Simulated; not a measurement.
The elements of this relaxed trial crystal are hidden behind letters.

```
lattice vectors (Å)
   4.2626    0.0000    0.0000
   0.0000    4.2626    0.0000
   0.0000    0.0000    9.4856
fractional positions
X 0.5000 0.0000 0.8825
X 0.0000 0.5000 0.1175
X 0.5000 0.0000 0.4266
X 0.0000 0.5000 0.5734
Z 0.5000 0.5000 0.0000
Z 0.0000 0.0000 0.0000
```

Level of theory: DFT PBE, scalar-relativistic, plane waves, PAW. The final run on the 6-atom cell used 420 eV, a Γ-centred 8×8×4 mesh, 0.10 eV smearing and no spin polarisation.

* Space group: P4/nmm (No. 129)
* Conventional cell: a = 4.263 Å, c = 9.486 Å
* Volume per atom: 28.72 Å³
* Density: 5.66 g/cm³
* Formation energy: −1.79 eV/atom
* Gap on the 8×8×4 mesh of the 6-atom cell: 0 eV (a metal)

Energies are uncorrected and count from the elements' standard states at the same level.

Task: X is a lanthanide and Z is a p-block element of period 2. Which elements are they?

Result: X = La, Z = O, so the formula is La2O. Density times volume gives a mean mass of 5.66 × 28.72/1.6605 = 97.9 u per atom, and this set has 97.9 u. La on its first site is surrounded by 4 O at 2.41 Å, 4 La at 3.75 Å and 9 La at 4.20–4.32 Å; La on its second site is surrounded by 4 La at 3.32 Å and 9 La at 4.20–4.32 Å; O is surrounded by 4 La at 2.41 Å and 4 O at 3.01 Å. Other sets within the hints have nearly the same mass, so mass alone doesn't settle it; this one was computed.

A structure relaxed within its symmetry needn't be a true minimum. Another cell of the same search, in P4/mmm, lies 51 meV/atom lower, so this cell isn't the stable form at this level.

Run times: 3 of the runs behind this (PBE cell relaxation; inputs of 3 to 6 atoms) needed 27 to 93 s of wall time each, on one thread of Intel Xeon 6975P-C (Granite Rapids). Launch command: `dft run input.yaml --threads 1 --pin off --max-ram 2560MiB --backend cpu --events-out ev --progress --plain --runs-dir out`. The hosts were shared with other jobs. The program was a development build.
